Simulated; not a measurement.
# Energy ranking of Ba2TeMo2 structures

Method: DFT PBE, scalar-relativistic, plane waves, PAW. All cells share a 420 eV cutoff and Γ-centred k meshes spaced at most about 0.3 Å⁻¹ (about 0.25 or finer for metals, 2π included). No spin polarisation.

Energies over the elements count from the elements' standard structures at the same level, with no fitted energy shifts.

These are static total energies at zero pressure. Only the structures computed here compete, so a lower one can exist. These runs have no spin–orbit coupling, which can matter for Te. The reference form of Te is held partly by dispersion forces, which this level lacks.

Invented guesses were relaxed alike, and ends that match in structure were merged. ΔE counts from the first row. Coordination counts Ba or Mo atoms around Te (for each partner element, those within 1.25 times its shortest distance or 1.15 times the sum of covalent radii, where it is the nearest in units of that sum or under 1.3).

| # | reached from | type and space group | atoms | Å³/atom | coordination | ΔE (meV/atom) | gap on mesh (eV) |
| --- | --- | --- | --- | --- | --- | --- | --- |
| 1 | Sr2CuN2 type (I4/mmm) | I4/mmm (No. 139) | 5 | 28.8 | Te 8 | 0 | 0.00 |
| 2 | Tb2InNi2 type (Cmmm) | Cmmm (No. 65) | 5 | 30.1 | Te 10 | 66 | 0.00 |
| 3 | YbMn2Sb2 type (P-3m1) | P-3m1 (No. 164) | 5 | 33.4 | Te 6 | 162 | 0.00 |
| 4 | Ho2AlSi2 type (Immm) | Immm (No. 71) | 5 | 31.4 | Te 8 | 216 | 0.00 |
| 5 | Dy2Pd2Pb type (P4/mbm) | P4/mbm (No. 127) | 10 | 31.5 | Te 12 | 257 | 0.00 |

The lowest: Space group I4/mmm (No. 139), tetragonal, a = 3.639 Å, c = 21.768 Å. Around Ba lie 1 Mo at 3.39 Å, 4 Te at 3.50 Å, 4 Ba at 3.64 Å and 4 Mo at 3.76 Å; around Te lie 8 Ba at 3.50 Å and 4 Te at 3.64 Å; Mo has 4 Mo at 2.65 Å, 1 Ba at 3.39 Å, 4 Mo at 3.64 Å and 4 Ba at 3.76 Å. Its energy over the elements is +0.06 eV/atom. The separate elements lie lower, so it is unstable against them. An observed structure of this formula, if there is one, may be missing.

```xyz
5
Lattice="-1.8193 1.8193 10.8838 1.8193 -1.8193 10.8838 1.8193 1.8193 -10.8838" Properties=species:S:1:pos:R:3 pbc="T T T"
Ba    0.0000    0.0000   13.2626
Ba    0.0000    0.0000    8.5050
Te    0.0000    0.0000    0.0000
Mo    0.0000    0.0000    5.1170
Mo    0.0000    0.0000   16.6506
```

The second: Space group Cmmm (No. 65), orthorhombic, a = 3.981 Å, b = 14.657 Å, c = 5.150 Å. Around Ba lie 6 Mo at 3.41–3.57 Å, 4 Te at 3.78 Å and 5 Ba at 3.85–4.01 Å; Te is surrounded by 2 Mo at 2.93 Å and 8 Ba at 3.78 Å; Mo has 2 Mo at 2.47 Å, 1 Te at 2.93 Å and 6 Ba at 3.41–3.57 Å. Counting Ba or Mo atoms around Te, the first has Te 8 and the second has Te 10. Cells relaxed within their symmetry can be saddle points.

```
Ba Te Mo
1.0
     1.99062   -7.32847    0.00000
     1.99062    7.32847    0.00000
     0.00000    0.00000    5.14983
Ba Te Mo
2 1 2
Direct
  0.36870 0.63130 0.50000
  0.63130 0.36870 0.50000
  0.00000 0.00000 0.00000
  0.20024 0.79976 0.00000
  0.79976 0.20024 0.00000
```

Some structure types and database cells were kept out of the candidates from the start, so a known form may be missing.
